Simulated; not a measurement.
A crystal relaxed with r2SCAN in a PAW code has space group Pmma (No. 51) and a = 3.925 Å, b = 3.931 Å, c = 5.537 Å.

```tsv
atom	site	x	y	z
Xx	2e	0.7500	0.0000	0.8800
Ge	2f	0.2500	0.5000	0.3694
```

With r2SCAN the valence top lies at Γ and the conduction bottom at S, 0.61 eV higher; the smallest vertical gap, at Γ, is 0.79 eV. HSE06 gives an indirect gap of 0.96 eV, from Γ to S; the least direct gap is 1.17 eV at Γ. PBE gives an indirect gap of 0.37 eV, from Γ to T; the least direct gap is 0.58 eV at Γ. A second conduction valley, at S, lies only 39 meV higher, so their order isn't settled. Meshes: r2SCAN 6×6×6, HSE06 4×4×4, PBE 6×6×6.

**Question.** Which element is Xx?
A. Si
B. C
C. Sn
D. Pb

**Answer.** A. Xx is Si: SiGe as one 4-atom ordering (Pmma) on the diamond lattice. Si is surrounded by 2 Si at 2.37 Å and 2 Ge at 2.40 Å; Ge is surrounded by 2 Si at 2.40 Å and 2 Ge at 2.44 Å.

No spin polarisation. The prototype was imposed, so other structures may be more stable.

Spin-orbit coupling is left out.

The meshes of the hybrids are coarse, so their gaps aren't converged to the digits shown.

Timing: 6 timed runs behind this (inputs of 4 atoms) took 13 s to 2.7 min of wall time each (median 48 s), on 2 threads of Arm Neoverse N1. Of these: PBE band structure, 13 s; r2SCAN single point, 23 s; r2SCAN relaxation, 62 s; HSE06 single point, 2.7 min. This isn't a like-for-like benchmark. The hosts were shared, so the times are rough. The program was a development build.
